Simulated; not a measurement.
**YbSi2Ru2: C interstitial**

Computed with a plane-wave PAW code (scalar-relativistic, PAW set soft_2): r2SCAN, no spin polarisation, 500 eV cutoff, k-mesh 3×3×3.

The relaxed host crystal (no gap at this level of theory):

```
Yb Ru Si
1.0
    -2.08118    2.08118    4.77034
     2.08118   -2.08118    4.77034
     2.08118    2.08118   -4.77034
Yb Ru Si
1 2 2
Direct
  0.00000 0.00000 0.00000
  0.75000 0.25000 0.50000
  0.25000 0.75000 0.50000
  0.36670 0.36670 0.00000
  0.63330 0.63330 0.00000
```

Supercell of 25 atoms, rows of the matrix [[1,-1,-1],[1,0,2],[-2,-1,-2]] times the cell vectors; C interstitial at (0.083, 0.083, 0.792) in fractions of the cell above. Atoms are relaxed at the host's cell, from a start shaken by 0.05 Å near the defect.

Nearest atoms to the added C: relaxed Si 1.90 Å, Ru 2.06 Å, Ru 2.06 Å, Ru 2.06 Å, Ru 2.06 Å, Yb 2.22 Å.

| charge | gap of the cell on the mesh (eV) |
| --- | --- |
| 0 | 0.00 |

Formation energy of the neutral defect: 2.03 eV, taking atoms from and to the elements' standard states (no corrections for gases), so it belongs to those chemical potentials alone.

Caveats: 4f shell without a U, which puts 4f levels too near the Fermi level; small supercell, so energies and levels can be off by tenths of an eV; one random start near the defect, so other minima are possible.

Wall time of the runs, where recorded: r2SCAN single point (25 atoms), 6.3 s; r2SCAN cell relaxation (5 atoms), 22 s; r2SCAN relaxation (26 atoms), 3 min. They ran on 8 threads of AMD EPYC 9R45 (Zen 5). Each time covers all that its run computed. The machines were shared, and the program was a development build.
